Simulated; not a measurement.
LaAs (honeycomb monolayer) was relaxed with 5 functionals in a plane-wave code, cell and atoms free, the symmetry of the start kept (meshes: PBE 6×6×1, r2SCAN 6×6×1, PBEsol 6×6×1, LDA 6×6×1, HSE06 6×6×1). (Calculated; spin-unpolarised; the phase may be known or hypothetical.)

The PBE result:
```
CELL_PARAMETERS angstrom
4.95307 0.00000 0.00000
-2.47654 4.28949 0.00000
0.00000 0.00000 24.60000
ATOMIC_POSITIONS crystal
La 0.33333 0.66667 0.33325
As 0.66667 0.33333 0.33341
```
The sheet repeats along a and b alone.

The sheet's in-plane cell has a = 4.953 Å, b = 4.953 Å (γ = 120.0°), and its outermost atoms lie 0.00 Å apart along the normal. La has 3 As at 2.86 Å; As has 3 La at 2.86 Å.

(1) What lattice does LDA give?

(2) What lattice does r2SCAN give?

(3) Held at the r2SCAN cell, what mean stress do LDA and PBE find, and does its sign point to their own minimum?

Results:

(1) a = 4.866 Å; the area differs by -3.5 % from PBE's. La is surrounded by 3 As at 2.81 Å; As is surrounded by 3 La at 2.81 Å.

(2) a = 4.947 Å; the area differs by -0.2 % from PBE's. La is surrounded by 3 As at 2.86 Å; As is surrounded by 3 La at 2.86 Å.

(3) Yes. LDA -1.09 N/m, and its relaxed area is -3.3 % from r2SCAN's; PBE +0.08 N/m, and its relaxed area is +0.2 % from r2SCAN's. Compression counts positive, so a positive stress asks for a larger cell.
